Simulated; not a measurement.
A free-standing Janus 2H monolayer of HgClI was relaxed with 5 functionals, cell and atoms free, the symmetry of the start kept (meshes: PBE 12×12×1, r2SCAN 6×6×1, PBEsol 6×6×1, LDA 6×6×1, HSE06 6×6×1). The calculation is spin-unpolarised, and the structure need not be a phase that has been made.

The HSE06 result:
```
CELL_PARAMETERS angstrom
4.00366 0.00000 0.00000
-2.00183 3.46727 0.00000
0.00000 0.00000 30.28301
ATOMIC_POSITIONS crystal
Hg 0.33333 0.66667 0.30160
Cl 0.66667 0.33333 0.35257
I 0.66667 0.33333 0.23742
```
Two periodic directions, a and b.

The sheet's in-plane cell has a = 4.004 Å, b = 4.004 Å (γ = 120.0°), and its outermost atoms lie 3.49 Å apart along the normal. Hg is surrounded by 3 Cl at 2.78 Å and 3 I at 3.02 Å; Cl is surrounded by 3 Hg at 2.78 Å; I is surrounded by 3 Hg at 3.02 Å.

(1) How does the cell change with PBE?

(2) How does the cell change with PBEsol?

(3) Held at the r2SCAN cell, what mean stress do LDA and PBE find, and does its sign point to their own minimum?

Answers

(1) a = 4.050 Å; the area differs by +2.3 % from HSE06's. Hg has 3 Cl at 2.81 Å and 3 I at 3.06 Å; Cl has 3 Hg at 2.81 Å; I has 3 Hg at 3.06 Å.

(2) a = 3.949 Å; the area differs by -2.7 % from HSE06's. Around Hg lie 3 Cl at 2.75 Å and 3 I at 2.99 Å; around Cl lie 3 Hg at 2.75 Å; around I lie 3 Hg at 2.99 Å.

(3) Yes. LDA -1.98 N/m, and its relaxed area is -5.4 % from r2SCAN's; PBE +0.72 N/m, and its relaxed area is +2.5 % from r2SCAN's. Compression counts positive, so a positive stress asks for a larger cell.

Wall-clock times with 3 atoms in the input: LDA single point, 7.1 s; LDA relaxation, 11 s; PBE band structure, 11 s; PBEsol relaxation, 11 s; r2SCAN relaxation, 33 s; PBE relaxation, 63 s; HSE06 relaxation, 5.9 min. They ran on 4 threads of Arm Neoverse V2. This isn't a like-for-like benchmark. The hosts were shared, so the times are rough. The program was a development build.
